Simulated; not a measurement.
**What a trial cell of Hf3Mo relaxes into**

Computed with DFT PBE, scalar-relativistic, plane waves, PAW. Cutoff 420 eV, Γ-centred k mesh, Gaussian smearing, no spin polarisation in the final step.

The start puts Hf3Mo on the Li3N structure type (P6/mmm, No. 191), with Mo in place of N, Hf in place of Li, at a guessed volume.

```
Hf Mo
1.0
     4.38083    0.00000    0.00000
    -2.19042    3.79391    0.00000
     0.00000    0.00000    4.62351
Hf Mo
3 1
Cartesian
  0.0000 0.0000 2.3118
  0.0000 2.5293 0.0000
  2.1904 1.2646 0.0000
  0.0000 0.0000 0.0000
```

Cell and atoms relax at zero pressure; the relaxation can't lower the symmetry of the start. After a coarse first stage the cell is made exact in the group found at 0.06 Å.

Energies over the elements count from the elements' standard structures at the same level, with no empirical corrections.

Question: Describe the relaxed structure.

Answer: It keeps P6/mmm (No. 191). The result has the Li3N structure. Conventional cell: a = 4.924 Å, c = 5.023 Å. Around Hf on Wyckoff site b (1 atom of the primitive cell) lie 2 Mo at 2.51 Å; Hf on Wyckoff site c (2 atoms of the primitive cell) has 3 Mo at 2.84 Å and 3 Hf at 2.84 Å; Mo has 2 Hf at 2.51 Å and 6 Hf at 2.84 Å.

```xyz
4
Lattice="4.9240 0.0000 0.0000 -2.4620 4.2643 0.0000 0.0000 0.0000 5.0227" Properties=species:S:1:pos:R:3 pbc="T T T"
Hf    0.0000    0.0000    2.5113
Hf    0.0000    2.8428    0.0000
Hf    2.4620    1.4214    0.0000
Mo    0.0000    0.0000    0.0000
```

Question: What are its volume, energy, density and gap?

Answer: The volume per atom is 26.37 Å³ and the density is 9.94 g/cm³. The energy over the elements is 0.84 eV/atom and the gap on the 12×12×10 mesh is 0 eV (a metal).

The final run used a 12×12×10 mesh on its 4-atom cell and 0.10 eV smearing. The k mesh leaves about 4 meV/atom of noise in metals. Spin–orbit coupling is left out. Symmetry constrained the relaxation, so the result can be a saddle point. The steps took roughly 2.3 core-minutes in all.